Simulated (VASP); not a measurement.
# MoSe2 (P-3m1) in VASP: a series of runs

The runs below take MoSe2 through single point, with PBE+U.

Everything below comes from runs of VASP 6.6.1. Logs are shortened: lines on timing, memory, paths and dates and some standing lists are left out, and cuts for length are marked.

### 1 The structure

It takes space group P-3m1 (No. 164, trigonal). Conventional cell: a = 3.749 Å, b = 3.749 Å, c = 6.048 Å, α = 90.00°, β = 90.00°, γ = 120.00°. Mo (site symmetry -3m) is surrounded by 6 Se at 2.65 Å. Around Se (site symmetry 3m) lie 3 Mo at 2.65 Å.

Measurements of this composition are mostly on another form, of space group No. 194.

### 2 Single point, PBE+U, collinear spin, ferromagnetic start

INCAR reads:

```
PREC = Accurate
ENCUT = 520
EDIFF = 1E-7
ISMEAR = 0
SIGMA = 0.05
LREAL = False
LASPH = True
NELM = 100
ALGO = Fast
ISIF = 2
LWAVE = False
LCHARG = False
ISPIN = 2
MAGMOM = 1 0 0
LORBIT = 11
NUPDOWN = 3
LMAXMIX = 4
LDAU = True
LDAUTYPE = 2
LDAUL = 2 -1
LDAUU = 5 0
LDAUJ = 0 0
LDAUPRINT = 1
GGA = PE
NBANDS = 24
```

KPOINTS reads:

```
Automatic mesh
0
Gamma
  6 6 3
```

POSCAR reads:

```
MoSe2
1.0
    3.7492719900      0.0000000000      0.0000000000
   -1.8746360000      3.2469647900      0.0000000000
    0.0000000000      0.0000000000      6.0483538800
Mo Se
1 2
Direct
    0.0000000000      0.0000000000      0.0000000000
    0.3333333333      0.6666666667      0.2520000000
    0.6666666667      0.3333333333      0.7480000000
```

Potentials or basis: VASP PAW PBE potentials, release 64 (Mo_sv, Se).

On the command line:

```sh
> cat potpaw_PBE.64/Mo_sv/POTCAR potpaw_PBE.64/Se/POTCAR > POTCAR
> mpirun -np 1 vasp_std > vasp.out
```

OUTCAR:

```text
PREC = Accurate
   ENCUT = 520
   EDIFF = 1E-7
   ISMEAR = 0
   LREAL = False
   LASPH = True
   NELM = 100
   ISIF = 2
   ISPIN = 2
   LORBIT = 11
   NUPDOWN = 3
   GGA = PE

 ion  position               nearest neighbor table
   1  0.000  0.000  0.000-   3 2.65   2 2.65   3 2.65   2 2.65   2 2.65   3 2.65
   2  0.333  0.667  0.252-   1 2.65   1 2.65   1 2.65
   3  0.667  0.333  0.748-   1 2.65   1 2.65   1 2.65

  LATTYP: Found a hexagonal cell.
 ALAT       =     3.7492719900
 C/A-ratio  =     1.6132075497

  Lattice vectors:

 A1 = (   3.7492719900,   0.0000000000,   0.0000000000)
 A2 = (  -1.8746360000,   3.2469647900,   0.0000000000)
 A3 = (   0.0000000000,   0.0000000000,   6.0483538800)

Analysis of symmetry for initial positions (statically):
=====================================================================
 Subroutine PRICEL returns:
 Original cell was already a primitive cell.

 Routine SETGRP: Setting up the symmetry group for a
 hexagonal supercell.

 Subroutine GETGRP returns: Found 12 space group operations
 (whereof 12 operations were pure point group operations)
 out of a pool of 24 trial point group operations.

The static configuration has the point symmetry D_3d.

Analysis of symmetry for dynamics (positions and initial velocities):
=====================================================================
 Subroutine PRICEL returns:
 Original cell was already a primitive cell.

 Routine SETGRP: Setting up the symmetry group for a
 hexagonal supercell.

 Subroutine GETGRP returns: Found 12 space group operations
 (whereof 12 operations were pure point group operations)
 out of a pool of 24 trial point group operations.

The dynamic configuration has the point symmetry D_3d.

Analysis of structural, dynamic, and magnetic symmetry:
=====================================================================
 Subroutine PRICEL returns:
 Original cell was already a primitive cell.

 Routine SETGRP: Setting up the symmetry group for a
 hexagonal supercell.

 Subroutine GETGRP returns: Found 12 space group operations
 (whereof 12 operations were pure point group operations)
 out of a pool of 24 trial point group operations.

The overall configuration has the point symmetry D_3d.

 Subroutine INISYM returns: Found 12 space group operations
 (whereof 12 operations are pure point group operations),
 and found     1 'primitive' translations

----------------------------------------------------------------------------------------

                                     Primitive cell

  volume of cell :      73.6312

  direct lattice vectors                    reciprocal lattice vectors
     3.749271990  0.000000000  0.000000000     0.266718446  0.153989967  0.000000000
    -1.874636000  3.246964790  0.000000000     0.000000000  0.307979933  0.000000000
     0.000000000  0.000000000  6.048353880     0.000000000  0.000000000  0.165334241

  length of vectors
     3.749271990  3.749271993  6.048353880     0.307979934  0.307979933  0.165334241

  position of ions in fractional coordinates (direct lattice)
     0.000000000  0.000000000  0.000000000
     0.333333333  0.666666667  0.252000000
     0.666666667  0.333333333  0.748000000

  ion indices of the primitive-cell ions
   primitive index   ion index
                 1           1
                 2           2
                 3           3

----------------------------------------------------------------------------------------

 KPOINTS: Automatic mesh

Automatic generation of k-mesh.
[... 70 lines left out ...]
   NUPDOWN=       3.0000    fix difference up-down
   EMIN   =  10.00;   EMAX   =-10.00  energy-range for DOS
   EFERMI =   0.00;   METHOD = LEGACY
   ISMEAR =     0;   SIGMA  =   0.05  broadening in eV -4-tet -1-fermi 0-gaus
   EFERMI_NEDOS =   21; number of points for ismear=-14 and -15
   IALGO  =     68    algorithm
   IMIX   =      4    mixing-type and parameters
     AMIX     =   0.40;   BMIX     =  1.00
     AMIX_MAG =   1.60;   BMIX_MAG =  1.00
  volume/ion in A,a.u.               =      24.54       165.63
  Fermi-wavevector in a.u.,A,eV,Ry     =   1.157121  2.186641 18.217229  1.338929
  Thomas-Fermi vector in A             =   2.293735
   LORBIT       =     11    0 simple, 1 ext, 2 COOP (PROOUT), +10 PAW based schemes
 LDA+U is selected, type is set to LDAUTYPE =  2
   angular momentum for each species LDAUL =     2   -1
   U (eV)           for each species LDAUU =   5.0  0.0
   J (eV)           for each species LDAUJ =   0.0  0.0
   GGA     = PE    functional components
   LHFCALC =     F    Hartree Fock is set to
   AEXX    =    0.0000 exact exchange contribution
   IVDW    =     0    specifies the selected vdW correction
   LEPSILON=     F    determine dielectric tensor
   LRPA    =     F    only Hartree local field effects (RPA)
 spin polarized calculation
 RMM-DIIS sequential band-by-band and
 Gauss-broadening in eV      SIGMA  =   0.05
  energy-cutoff  :      520.00
  volume of cell :       73.63
 maximum number of plane-waves:      1990
   NGX = 13   NGY = 13   NGZ = 23

atom =   1  type =  1  l = 2

 onsite density matrix

spin component  1

  0.6989  0.0000  0.0000  0.2174 -0.0000
  0.0000  0.5151  0.0000 -0.0000  0.2174
  0.0000  0.0000  0.8058  0.0000  0.0000
  0.2174 -0.0000  0.0000  0.5151 -0.0000
 -0.0000  0.2174  0.0000 -0.0000  0.6989

spin component  2

  0.1064 -0.0000  0.0000 -0.0892 -0.0000
 -0.0000  0.1628 -0.0000 -0.0000 -0.0892
  0.0000 -0.0000  0.0424 -0.0000  0.0000
 -0.0892 -0.0000 -0.0000  0.1628  0.0000
 -0.0000 -0.0892  0.0000  0.0000  0.1064

 occupancies and eigenvectors

  o =  0.0411  v =  0.0000  0.0000  0.0000  0.0000  0.0000 -0.6221 -0.3762  0.0000 -0.4556 -0.5137      0.0000  0.0000  0.0000  0.0000  0.0000  0.0000  0.0000  0.0000  0.0000  0.0000
  o =  0.0411  v =  0.0000  0.0000  0.0000  0.0000  0.0000  0.5137 -0.4556 -0.0000  0.3762 -0.6221      0.0000  0.0000  0.0000  0.0000  0.0000  0.0000  0.0000  0.0000  0.0000  0.0000
  o =  0.0424  v =  0.0000  0.0000  0.0000  0.0000  0.0000  0.0000  0.0000  1.0000  0.0000  0.0000      0.0000  0.0000  0.0000  0.0000  0.0000  0.0000  0.0000  0.0000  0.0000  0.0000
  o =  0.2281  v =  0.0000  0.0000  0.0000  0.0000  0.0000 -0.4556  0.5137 -0.0000  0.6221 -0.3762      0.0000  0.0000  0.0000  0.0000  0.0000  0.0000  0.0000  0.0000  0.0000  0.0000
  o =  0.2281  v =  0.0000  0.0000  0.0000  0.0000  0.0000  0.3762  0.6221  0.0000 -0.5137 -0.4556      0.0000  0.0000  0.0000  0.0000  0.0000  0.0000  0.0000  0.0000  0.0000  0.0000
  o =  0.3709  v =  0.4261 -0.5307 -0.0000 -0.6426  0.3519  0.0000  0.0000  0.0000  0.0000  0.0000      0.0000  0.0000  0.0000  0.0000  0.0000  0.0000  0.0000  0.0000  0.0000  0.0000
  o =  0.3709  v =  0.3519  0.6426 -0.0000 -0.5307 -0.4261  0.0000  0.0000  0.0000  0.0000  0.0000      0.0000  0.0000  0.0000  0.0000  0.0000  0.0000  0.0000  0.0000  0.0000  0.0000
  o =  0.8058  v =  0.0000  0.0000 -1.0000  0.0000  0.0000  0.0000  0.0000  0.0000  0.0000  0.0000      0.0000  0.0000  0.0000  0.0000  0.0000  0.0000  0.0000  0.0000  0.0000  0.0000
  o =  0.8430  v =  0.6426  0.3519  0.0000  0.4261  0.5307  0.0000  0.0000  0.0000  0.0000  0.0000      0.0000  0.0000  0.0000  0.0000  0.0000  0.0000  0.0000  0.0000  0.0000  0.0000
  o =  0.8430  v = -0.5307  0.4261 -0.0000 -0.3519  0.6426  0.0000  0.0000  0.0000  0.0000  0.0000      0.0000  0.0000  0.0000  0.0000  0.0000  0.0000  0.0000  0.0000  0.0000  0.0000

 number of electron      25.9999999 magnetization       2.9999789

 Free energy of the ion-electron system (eV)
  ---------------------------------------------------
  ext. energy  EPLUGINS =         0.00000000
  ---------------------------------------------------
  free energy    TOTEN  =       -14.11483339 eV

  energy without entropy =      -14.11264196  energy(sigma->0) =      -14.11373768

 E-fermi :   3.3479     XC(G=0):  -9.7009

 val. band max:        4.0503630883   @ k =   0.1667   0.0000   0.0000
 cond. band min:       3.3789023010   @ k =   0.1667   0.0000   0.3333
 fundamental gap:     -0.6714607873
 Fermi energy:         4.0553519089

 spin component 1

 k-point     1 :       0.0000    0.0000    0.0000
  band No.  band energies     occupation
      1     -57.4634      1.00000
      2     -31.6725      1.00000
      3     -31.5960      1.00000
      4     -31.5960      1.00000
      5      -9.3492      1.00000
      6      -8.0071      1.00000
[... 448 lines left out ...]
     23      14.6201      0.00000
     24      14.7720      0.00000
 Fermi energy:         3.3479262935

 spin component 2

 k-point     1 :       0.0000    0.0000    0.0000
  band No.  band energies     occupation
      1     -55.7338      1.00000
      2     -29.7792      1.00000
      3     -29.6569      1.00000
      4     -29.6569      1.00000
      5      -9.2640      1.00000
      6      -7.9960      1.00000
[... 448 lines left out ...]
     23      14.8917      0.00000
     24      15.4555      0.00000

------------------------ aborting loop because EDIFF is reached ----------------------------------------

  FORCE on cell =-STRESS in cart. coord.  units (eV):
  Direction    XX          YY          ZZ          XY          YZ          ZX
  --------------------------------------------------------------------------------------
  -------------------------------------------------------------------------------------
  Total        1.1675021      1.1675021      0.1769195     -0.0000000     -0.0000000      0.0000000
  in kB       25.4042587     25.4042587      3.8496800     -0.0000000     -0.0000000      0.0000000
  external PRESSURE =      18.2193991 kB  Pullay stress =       0.0000000 kB

 VOLUME and BASIS-vectors are now :
 -----------------------------------------------------------------------------
  energy-cutoff  :      520.00
  volume of cell :       73.63
      direct lattice vectors                 reciprocal lattice vectors
     3.749271990  0.000000000  0.000000000     0.266718446  0.153989967  0.000000000
    -1.874636000  3.246964790  0.000000000     0.000000000  0.307979933  0.000000000
     0.000000000  0.000000000  6.048353880     0.000000000  0.000000000  0.165334241

 POSITION                                       TOTAL-FORCE (eV/Angst)
 -----------------------------------------------------------------------------------
      0.00000      0.00000      0.00000         0.000000      0.000000      0.000000
     -0.00000      2.16464      1.52419        -0.000000     -0.000000      0.196448
      1.87464      1.08232      4.52417         0.000000      0.000000     -0.196448
 -----------------------------------------------------------------------------------
    total drift:                                0.000000     -0.000000      0.000000

  FREE ENERGIE OF THE ION-ELECTRON SYSTEM (eV)
  ---------------------------------------------------
  free  energy   TOTEN  =       -14.1148333885 eV

  energy  without entropy=      -14.1126419620  energy(sigma->0) =      -14.11373768

 total charge

# of ion       s       p       d       tot
------------------------------------------
    1        2.265   6.128   3.774  12.167
    2        1.472   2.315   0.032   3.819
    3        1.472   2.315   0.032   3.819
--------------------------------------------------
tot          5.208  10.758   3.838  19.805

 magnetization (x)

# of ion       s       p       d       tot
------------------------------------------
    1        0.048   0.030   2.633   2.712
    2        0.001  -0.013   0.009  -0.003
    3        0.001  -0.013   0.009  -0.003
--------------------------------------------------
tot          0.050   0.004   2.652   2.705
```

Wall time 35 s (1 thread of Intel Xeon 6975P-C (Granite Rapids), shared host); peak memory 0.23 GiB.

What came out:

```yaml
Free_energy: -14.1148 eV
Pressure: 1.8 GPa
Largest_force: 0.196 eV/Å
Net_moment: 3.00 μB per cell
Site_moments: Mo +2.71; Se -0.00 μB
Valence_electrons_inside_the_program's_atomic_spheres: Mo 12.17; Se 3.82
```

Forces in eV/Å, atoms in the order of the input:
```
Mo   0.000  0.000  0.000
Se   0.000  0.000  0.196
Se   0.000  0.000 -0.196
```

Eigenvalues of the final occupation matrices:
| site | spin | trace | eigenvalues |
| --- | --- | --- | --- |
| site 1 d | 1 | 3.23 | 0.37 0.37 0.81 0.84 0.84 |
| site 1 d | 2 | 0.58 | 0.04 0.04 0.04 0.23 0.23 |

Caveat: the moment is held away from its start; this functional lacks dispersion, which binds the layers, so the pressure and a relaxed spacing across them are unreliable; the total moment is fixed, so each spin has its own Fermi level.

### 3 Single point, PBE+U, collinear spin, ferromagnetic start

INCAR reads:

```
PREC     = Accurate       # precision mode
ENCUT    = 520            # plane-wave cutoff, eV
EDIFF    = 1E-7           # SCF threshold, eV
ISMEAR   = 0              # smearing method
SIGMA    = 0.05           # smearing width, eV
LREAL    = False          # projectors in reciprocal space
LASPH    = True           # aspherical terms in the spheres
NELM     = 80             # most SCF steps
ALGO     = Normal         # electronic algorithm
ISIF     = 2              # what is computed and relaxed
LWAVE    = False          # write WAVECAR
LCHARG   = True           # write CHGCAR
ISPIN    = 2              # spin polarisation
MAGMOM   = 1 0 0          # initial moments
LORBIT   = 11             # projections on sites
LMAXMIX  = 4              # l up to which the mixer works
LDAU     = True           # DFT+U
LDAUTYPE = 2            
LDAUL    = 2 -1           # shell
LDAUU    = 3 0            # U, eV
LDAUJ    = 0 0          
LDAUPRINT= 1            
GGA      = PE             # functional
LELF     = True           # ELF
LVHAR    = True
```

KPOINTS is that of step 2.

POSCAR is that of step 2.

Potentials or basis: VASP PAW PBE potentials, release 64 (Mo_sv, Se).

On the command line:

```sh
> cat potpaw_PBE.64/Mo_sv/POTCAR potpaw_PBE.64/Se/POTCAR > POTCAR
> mpirun -np 1 vasp_std > vasp.out
```

Wall time 58 s (1 thread of Intel Xeon 6975P-C (Granite Rapids), shared host); peak memory 0.23 GiB.

It converged, with:

- Free energy: -15.8414 eV
- Pressure: -1.8 GPa
- Largest force: 0.160 eV/Å
- Band gap on the k mesh: none (metal or under the smearing width)
- Net moment: 2.02 μB per cell
- Site moments: Mo +2.37; Se -0.22 μB
- Valence electrons inside the program's atomic spheres: Mo 12.12; Se 3.81

Forces on the atoms (eV/Å):
```
Mo   0.000  0.000  0.000
Se   0.000  0.000 -0.160
Se   0.000  0.000  0.160
```

Stress tensor (GPa, compression positive):
```
-1.83  0.00  0.00
 0.00 -1.83  0.00
 0.00  0.00 -1.60
```

Levels at points of the mesh, in eV from the Fermi level:
Spin up:
```csv
k point,band 11,band 12,band 13,band 14,band 15,band 16,band 17,band 18
"(0.00, 0.00, 0.00)",-1.49,-0.95,0.22,0.22,0.38,3.21,3.21,4.78
"(0.50, 0.00, 0.00)",-2.20,-1.35,-1.24,-0.78,-0.32,3.12,3.63,6.00
```
Spin down:
```csv
k point,band 10,band 11,band 12,band 13,band 14,band 15
"(0.00, 0.00, 0.00)",-0.05,-0.05,0.14,1.75,1.75,2.25
"(0.50, 0.00, 0.00)",-2.36,-2.31,-1.52,1.20,2.97,3.31
```

Eigenvalues of the final occupation matrices:
```
    site  spin  trace               eigenvalues
site 1 d     1   3.04  0.41 0.41 0.73 0.73 0.76
site 1 d     2   0.72  0.06 0.06 0.06 0.27 0.27
```

Caveat: this functional lacks dispersion, which binds the layers, so the pressure and a relaxed spacing across them are unreliable. The state reached can hang on the start; a lower one may exist.

(Part 1 of 2 ends here.)
